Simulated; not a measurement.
BaFBr, PbFCl type was relaxed with 4 functionals, cell and atoms free, the symmetry of the start kept (meshes: PBE 6×6×4, r2SCAN 6×6×4, PBEsol 6×6×4, LDA 6×6×4). Values at 0 K without nuclear motion; spin polarisation is off, and the phase may be a hypothetical one.

The r2SCAN result:
```cif
data_structure
_symmetry_space_group_name_H-M 'P4/nmm:1'
_symmetry_Int_Tables_number 129
_cell_length_a 4.5230
_cell_length_b 4.5230
_cell_length_c 7.4791
_cell_angle_alpha 90.000
_cell_angle_beta 90.000
_cell_angle_gamma 90.000
_cell_volume 153.00
loop_
_atom_site_label
_atom_site_type_symbol
_atom_site_symmetry_multiplicity
_atom_site_Wyckoff_symbol
_atom_site_fract_x
_atom_site_fract_y
_atom_site_fract_z
_atom_site_occupancy
F1 F 2 a 0.50000 0.50000 0.00000 1
Ba1 Ba 2 c 0.50000 0.00000 0.80971 1
Br1 Br 2 c 0.50000 0.00000 0.34930 1
```

It is tetragonal, P4/nmm (No. 129); a = 4.523 Å, c = 7.479 Å in the conventional setting, 25.50 Å³ an atom. F has 4 Ba at 2.67 Å and 4 Br at 3.46 Å; Ba has 4 F at 2.67 Å and 5 Br at 3.41–3.44 Å; Br has 5 Ba at 3.41–3.44 Å and 4 F at 3.46 Å.

Task: Order the functionals by the relaxed volume, smallest first.
A. PBE
B. PBEsol
C. LDA
D. r2SCAN

Result: C (23.37 Å³/atom), B (24.45 Å³/atom), D (25.50 Å³/atom), A (26.10 Å³/atom).

Task: What lattice does PBEsol give?

Result: a = 4.456 Å, c = 7.389 Å; the volume differs by -4.1 % from r2SCAN's. Around F lie 4 Ba at 2.64 Å and 4 Br at 3.42 Å; around Ba lie 4 F at 2.64 Å and 5 Br at 3.37 Å; around Br lie 5 Ba at 3.37 Å and 4 F at 3.42 Å.

Task: What lattice does PBE give?

Result: a = 4.539 Å, c = 7.602 Å; the volume differs by +2.4 % from r2SCAN's. Around F lie 4 Ba at 2.69 Å and 4 Br at 3.51 Å; around Ba lie 4 F at 2.69 Å and 5 Br at 3.44–3.48 Å; around Br lie 5 Ba at 3.44–3.48 Å and 4 F at 3.51 Å.

Task: Held at the r2SCAN cell, what mean stress do LDA and PBE find, and does its sign point to their own minimum?

Result: Yes. LDA -3.77 GPa, and its relaxed volume is -8.4 % from r2SCAN's; PBE +1.01 GPa, and its relaxed volume is +2.4 % from r2SCAN's. Compression counts positive, so a positive stress asks for a larger cell.

Wall time of the runs with 6 atoms in the input: LDA single point, 3.1 s; PBE band structure, 5.3 s; PBE relaxation, 21 s; PBEsol relaxation, 21 s; LDA relaxation, 22 s; r2SCAN relaxation, 29 s. They ran on 4 threads of Arm Neoverse V1. Launch command: `dft run input.yaml --threads 4 --pin off --max-ram 7372MiB --backend cpu --events-out ev --progress --plain --runs-dir out`. The times give a sense of scale, and aren't a controlled comparison. The hosts were shared, and the program was a development build.
